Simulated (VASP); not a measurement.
# A few sheets of TiTe2: what the settings do to the level below the vacuum, part 2 of 5

Aim: find which settings matter for a slab model of a few sheets of TiTe2, and what they cost.

VASP 6.6.1, plane waves and PAW; the level of theory is named at each step.

So far, highest filled level below the vacuum (eV): step 2 (the base run) 5.23.

## (3) Another mesh, mesh points along a 3, k-mesh 3×3×1

Level of this step: LDA, no spin polarisation; plane waves and PAW (Te, Ti) (VASP).

The mesh decides how well the Fermi level or the band edge is found.

Input file INCAR:

```
SYSTEM = TiTe2
PREC = Normal
ENCUT = 350
EDIFF = 1E-06
NELM = 120
ISMEAR = 0
SIGMA = 0.05
LREAL = .FALSE.
ALGO = Normal
GGA = CA
NBANDS = 22
LASPH = .TRUE.
LORBIT = 11
LWAVE = .FALSE.
LCHARG = .FALSE.
NCORE = 4
IDIPOL = 3
LDIPOL = .TRUE.
DIPOL = 0.5 0.5 0.5
LVHAR = .TRUE.
LVACPOTAV = .TRUE.
```

Input file POSCAR:

```
TiTe2
1.0
    3.7770000000      0.0000000000      0.0000000000
   -1.8885000000      3.2709779500      0.0000000000
    0.0000000000      0.0000000000     24.9133488000
Te Ti
4 2
Direct
    0.6666666670      0.3333333330      0.6989565690
    0.3333333330      0.6666666670      0.5618674600
    0.6666666670      0.3333333330      0.4381325400
    0.3333333330      0.6666666670      0.3010434310
    0.0000000000      0.0000000000      0.6304120140
    0.0000000000      0.0000000000      0.3695879860
```

Input file KPOINTS:

```
Automatic mesh
0
Gamma
3 3 1
0 0 0
```

Potentials, in the order of the species: Te and Ti (PBE family, release 64).

On the command line:

```bash
$ mpirun -np 4 vasp_std
```

The program printed:

```text
[banner, memory and clock lines left out]
running    4 mpi-ranks, on    1 nodes
 distrk:  each k-point on    4 cores,    1 groups
 distr:  one band on    4 cores,    1 groups

 POSCAR found type information on POSCAR TeTi
 POSCAR found :  2 types and       6 ions
 [... a notice as in an earlier step ...]

 LDA part: xc-table for (Slater(with rela. corr.)+CA(PZ))
 , standard interpolation
 POSCAR, INCAR and KPOINTS ok, starting setup
 FFT: planning ... GRIDC
 FFT: planning ... GRID_SOFT
 FFT: planning ... GRID
 WAVECAR not read
 entering main loop
       N       E                     dE             d eps       ncg     rms          rms(c)
DAV:   1     0.186530105866E+03    0.18653E+03   -0.82396E+03   132   0.800E+02
DAV:   2    -0.166193464525E+02   -0.20315E+03   -0.19454E+03   184   0.191E+02
DAV:   3    -0.392431078062E+02   -0.22624E+02   -0.22253E+02   184   0.711E+01
DAV:   4    -0.401904506638E+02   -0.94734E+00   -0.88702E+00   178   0.153E+01
DAV:   5    -0.402199373505E+02   -0.29487E-01   -0.29470E-01   194   0.291E+00    0.188E+01
DAV:   6    -0.412704167368E+02   -0.10505E+01   -0.62421E+01   184   0.396E+01    0.200E+01
DAV:   7    -0.374989763076E+02    0.37714E+01   -0.78597E+01   184   0.616E+01    0.120E+01
DAV:   8    -0.367555725804E+02    0.74340E+00   -0.39007E+00   140   0.931E+00    0.679E+00
DAV:   9    -0.359532100148E+02    0.80236E+00   -0.22056E+00   176   0.861E+00    0.266E+00
DAV:  10    -0.358719870793E+02    0.81223E-01   -0.16439E-01   190   0.221E+00    0.192E+00
DAV:  11    -0.358551997161E+02    0.16787E-01   -0.16208E-02   182   0.718E-01    0.146E+00
DAV:  12    -0.358357950077E+02    0.19405E-01   -0.81605E-02   178   0.181E+00    0.574E-01
DAV:  13    -0.358357995887E+02   -0.45810E-05   -0.90631E-03   174   0.542E-01    0.238E-01
DAV:  14    -0.358353188513E+02    0.48074E-03   -0.12080E-03   170   0.242E-01    0.143E-01
DAV:  15    -0.358353012438E+02    0.17608E-04   -0.25500E-04   144   0.754E-02    0.746E-02
DAV:  16    -0.358353873213E+02   -0.86078E-04   -0.71701E-04   176   0.149E-01    0.292E-02
DAV:  17    -0.358355138472E+02   -0.12653E-03   -0.14642E-04   170   0.800E-02    0.243E-02
DAV:  18    -0.358355983295E+02   -0.84482E-04   -0.41037E-05   132   0.203E-02    0.224E-02
DAV:  19    -0.358356319296E+02   -0.33600E-04   -0.27401E-05   184   0.282E-02    0.131E-02
DAV:  20    -0.358356726440E+02   -0.40714E-04   -0.73120E-06   132   0.137E-02    0.188E-02
DAV:  21    -0.358356945546E+02   -0.21911E-04   -0.14999E-05   170   0.253E-02    0.142E-02
DAV:  22    -0.358357098191E+02   -0.15264E-04   -0.93568E-07    94   0.514E-03    0.855E-03
DAV:  23    -0.358357266841E+02   -0.16865E-04   -0.30677E-06   110   0.996E-03    0.751E-03
DAV:  24    -0.358357325125E+02   -0.58284E-05   -0.18703E-06   110   0.969E-03    0.514E-03
DAV:  25    -0.358357362173E+02   -0.37048E-05   -0.26516E-07    74   0.249E-03    0.439E-03
DAV:  26    -0.358357367594E+02   -0.54204E-06   -0.54764E-08    66   0.118E-03
 [... a notice as in an earlier step ...]

   1 F= -.35835737E+02 E0= -.35827137E+02  d E =-.171991E-01
```

Elapsed: 3.2 s, on 4 MPI ranks of Intel Xeon 6975P-C (Granite Rapids), shared host; peak memory 0.45 GiB; 10 s of CPU time.

From OUTCAR (step 3):

```text
The static configuration has the point symmetry D_3d.

 Found      3 irreducible k-points:

   k-points           NKPTS =      3   k-points in BZ     NKDIM =      3   number of bands    NBANDS=     22

   NELECT =      32.0000    total number of electrons

 E-fermi :   0.2821

 k-point     1 :       0.0000    0.0000    0.0000
  band No.  band energies     occupation
    ...
      8      -1.2829      2.00000
      9      -1.2829      2.00000
     10      -1.2425      2.00000
     11      -1.2425      2.00000
     12      -0.1519      2.00000
     13       0.6999      0.00000
     14       0.6999      0.00000
     15       0.7059      0.00000
     16       0.7059      0.00000
     17       0.7361      0.00000
    ...

 k-point     2 :       0.3333    0.0000    0.0000
  band No.  band energies     occupation
    ...
     13      -1.2976      2.00000
     14      -0.6424      2.00000
     15      -0.5061      2.00000
     16      -0.3170      2.00000
     17       0.2669      1.33273
     18       0.4033      0.00061
     19       1.5463      0.00000
     20       1.5851      0.00000
     21       1.6220      0.00000
     22       1.8207      0.00000

  Total       -4.2421707     -4.2421707     -2.4237126      0.0000000      0.0000000     -0.0000000
  in kB      -22.0821833    -22.0821833    -12.6163868      0.0000000      0.0000000     -0.0000000
  external PRESSURE =     -18.9269178 kB  Pullay stress =       0.0000000 kB

 POSITION                                       TOTAL-FORCE (eV/Angst)
 -----------------------------------------------------------------------------------
      1.88850      1.09033     17.41335         0.000000      0.000000     -0.206500
     -0.00000      2.18065     13.99800        -0.000000      0.000000      0.504625
      1.88850      1.09033     10.91535         0.000000      0.000000     -0.504625
     -0.00000      2.18065      7.50000        -0.000000     -0.000000      0.206500
      0.00000      0.00000     15.70567         0.000000     -0.000000     -0.294151
      0.00000      0.00000      9.20767         0.000000      0.000000      0.294151
 -----------------------------------------------------------------------------------
    total drift:                                0.000000     -0.000000      0.000000

  FREE ENERGIE OF THE ION-ELECTRON SYSTEM (eV)
  ---------------------------------------------------
  free  energy   TOTEN  =       -35.8357367594 eV

  energy  without entropy=      -35.8185376731  energy(sigma->0) =      -35.82713722

 vacuum level on the upper side and lower side of the slab         5.514         5.514

 total charge
# of ion       s       p       d       tot
------------------------------------------
    1        1.389   1.998   0.031   3.417
    2        1.386   1.995   0.034   3.415
    3        1.386   1.995   0.034   3.415
    4        1.389   1.998   0.031   3.417
    5        0.380   0.575   2.411   3.366
    6        0.380   0.575   2.411   3.366
--------------------------------------------------
tot          6.310   9.135   4.952  20.397

[... 7 parts as in an earlier step ...]

[... 3 further parts left out ...]
```

Numbers from this step:

```yaml
free_energy_toten: -35.84 eV
energy_at_zero_smearing: -35.83 eV
fermi_energy: 0.2821 eV
vacuum_levels: 5.514, 5.514 eV
work_functions_of_the_upper_and_lower_face: 5.232, 5.232 eV
highest_filled_level_below_the_vacuum: 5.232 eV
```

Force by atom:

```tsv
atom	x (eV/Å)	y (eV/Å)	z (eV/Å)	size
Te1	0.000	0.000	-0.206	0.206
Te2	0.000	0.000	0.505	0.505
Te3	0.000	0.000	-0.505	0.505
Te4	0.000	0.000	0.206	0.206
Ti5	0.000	0.000	-0.294	0.294
Ti6	0.000	0.000	0.294	0.294
```

Against the base run its depth below the vacuum changes by +0.00 eV and the energy by +63.1 meV an atom.

## (4) Another mesh, mesh points along a 6, k-mesh 6×6×1

INCAR, as its differences from that of step 3:

```diff
@@ -15,3 +15,3 @@
 LCHARG = .FALSE.
-NCORE = 4
+KPAR = 4
 IDIPOL = 3
```

POSCAR is that of step 3.

Input file KPOINTS:

```
Automatic mesh
0
Gamma
6 6 1
0 0 0
```

On the command line:

```bash
$ mpirun -np 4 vasp_std
```

The program printed:

```text
[banner, memory and clock lines left out]
running    4 mpi-ranks, on    1 nodes
[...]
[... a notice as in an earlier step ...]

 LDA part: xc-table for (Slater(with rela. corr.)+CA(PZ))
 , standard interpolation
 POSCAR, INCAR and KPOINTS ok, starting setup
[...]
entering main loop
       N       E                     dE             d eps       ncg     rms          rms(c)
DAV:   1     0.179906179501E+03    0.17991E+03   -0.83468E+03   308   0.810E+02
DAV:   2    -0.183618137937E+02   -0.19827E+03   -0.19175E+03   422   0.190E+02
DAV:   3    -0.401763029603E+02   -0.21814E+02   -0.21185E+02   434   0.694E+01
DAV:   4    -0.409610605074E+02   -0.78476E+00   -0.77559E+00   414   0.143E+01
[...]
DAV:  24    -0.361856683292E+02   -0.12887E-05   -0.35319E-07   154   0.595E-03    0.634E-03
DAV:  25    -0.361856694584E+02   -0.11292E-05   -0.18862E-07   154   0.184E-03    0.443E-03
DAV:  26    -0.361856696383E+02   -0.17987E-06   -0.49839E-08   154   0.157E-03
 [... a notice as in an earlier step ...]

   1 F= -.36185670E+02 E0= -.36183944E+02  d E =-.345190E-02
```

Wall time 5.8 s (4 MPI ranks); peak memory 0.69 GiB.

OUTCAR, selected parts (step 4):

```text
  Total       -4.1531809     -4.1531809     -3.1387098      0.0000000      0.0000000      0.0000000
  in kB      -21.6189561    -21.6189561    -16.3382313      0.0000000      0.0000000      0.0000000
  external PRESSURE =     -19.8587145 kB  Pullay stress =       0.0000000 kB

 POSITION                                       TOTAL-FORCE (eV/Angst)
 -----------------------------------------------------------------------------------
      1.88850      1.09033     17.41335         0.000000      0.000000     -0.334802
     -0.00000      2.18065     13.99800        -0.000000      0.000000      0.358063
      1.88850      1.09033     10.91535         0.000000     -0.000000     -0.358063
     -0.00000      2.18065      7.50000        -0.000000     -0.000000      0.334802
      0.00000      0.00000     15.70567        -0.000000      0.000000     -0.139951
      0.00000      0.00000      9.20767        -0.000000     -0.000000      0.139951
 -----------------------------------------------------------------------------------
    total drift:                                0.000000     -0.000000      0.000000

  FREE ENERGIE OF THE ION-ELECTRON SYSTEM (eV)
  ---------------------------------------------------
  free  energy   TOTEN  =       -36.1856696383 eV

  energy  without entropy=      -36.1822177351  energy(sigma->0) =      -36.18394369

[... 1 part as in an earlier step ...]

[... 2 further parts left out ...]
[key lines of the parts left out:]
E-fermi :   0.1833
```

Against the base run its depth below the vacuum changes by +0.06 eV and the energy by +3.7 meV an atom.

## (5) Another mesh, mesh points along a 12, k-mesh 12×12×1

INCAR is that of step 4.

POSCAR is that of step 4.

Input file KPOINTS:

```
Automatic mesh
0
Gamma
12 12 1
0 0 0
```

On the command line:

```bash
$ mpirun -np 4 vasp_std
```

The program printed:

```text
[... set-up lines as in an earlier step ...]
 entering main loop
       N       E                     dE             d eps       ncg     rms          rms(c)
DAV:   1     0.185486918658E+03    0.18549E+03   -0.83249E+03   836   0.808E+02
DAV:   2    -0.157846339700E+02   -0.20127E+03   -0.19330E+03  1138   0.195E+02
DAV:   3    -0.399819913800E+02   -0.24197E+02   -0.23104E+02  1130   0.706E+01
DAV:   4    -0.410052484011E+02   -0.10233E+01   -0.10167E+01  1186   0.163E+01
[...]
DAV:  23    -0.362131302237E+02   -0.10612E-04   -0.92042E-07   536   0.504E-03    0.163E-03
DAV:  24    -0.362131337338E+02   -0.35101E-05   -0.36137E-07   464   0.297E-03    0.175E-03
DAV:  25    -0.362131339029E+02   -0.16905E-06   -0.72068E-08   418   0.152E-03
 [... a notice as in an earlier step ...]

   1 F= -.36213134E+02 E0= -.36211667E+02  d E =-.293308E-02
```

It took 10 s on 4 MPI ranks; peak memory 0.81 GiB.

Parts of OUTCAR (step 5):

```text
  Total       -4.5397424     -4.5397424     -2.6991497     -0.0000000      0.0000000      0.0000000
  in kB      -23.6311622    -23.6311622    -14.0501461     -0.0000000      0.0000000      0.0000000
  external PRESSURE =     -20.4374901 kB  Pullay stress =       0.0000000 kB

 POSITION                                       TOTAL-FORCE (eV/Angst)
 -----------------------------------------------------------------------------------
      1.88850      1.09033     17.41335         0.000000      0.000000     -0.278476
     -0.00000      2.18065     13.99800        -0.000000     -0.000000      0.291237
      1.88850      1.09033     10.91535         0.000000      0.000000     -0.291237
     -0.00000      2.18065      7.50000         0.000000     -0.000000      0.278476
      0.00000      0.00000     15.70567         0.000000      0.000000     -0.126504
      0.00000      0.00000      9.20767         0.000000     -0.000000      0.126504
 -----------------------------------------------------------------------------------
    total drift:                                0.000000     -0.000000      0.000000

  FREE ENERGIE OF THE ION-ELECTRON SYSTEM (eV)
  ---------------------------------------------------
  free  energy   TOTEN  =       -36.2131339029 eV

  energy  without entropy=      -36.2102008236  energy(sigma->0) =      -36.21166736

[... 1 part as in an earlier step ...]

[... 2 further parts left out ...]
[key lines of the parts left out:]
E-fermi :   0.2679
```

Against the base run its depth below the vacuum changes by -0.02 eV and the energy by -1.0 meV an atom.

## (6) Side by side

Times are for 4 MPI ranks of Intel Xeon 6975P-C (Granite Rapids), shared host. The series side by side:

```tsv
no.	mesh points along a	highest filled level below the vacuum (eV)	energy at zero smearing (eV)	time	memory (GiB)
1	3	5.232	-35.83	3.2 s	0.45
2	6	5.295	-36.18	5.8 s	0.69
3	12	5.212	-36.21	10 s	0.81
```

(Part 2 of 5 ends here.)

[Lines on the potential files, build, host, timing and source positions are cut from VASP's logs without a mark.]

[Logs are printed without paths, hosts, clocks, repeated set-up lines and the standing remarks that a program may print on its own settings, such as how far it seeks lower states.]

[Hosts, paths, dates, database ids (printed as entryN), source tags and the programs' standing remarks are cut or masked in the printed files.]

[In band tables of VASP the shares of atoms and orbitals are scaled to a sum of 1 inside the atoms' spheres.]

[Runs that stopped without an error message from VASP are left out.]
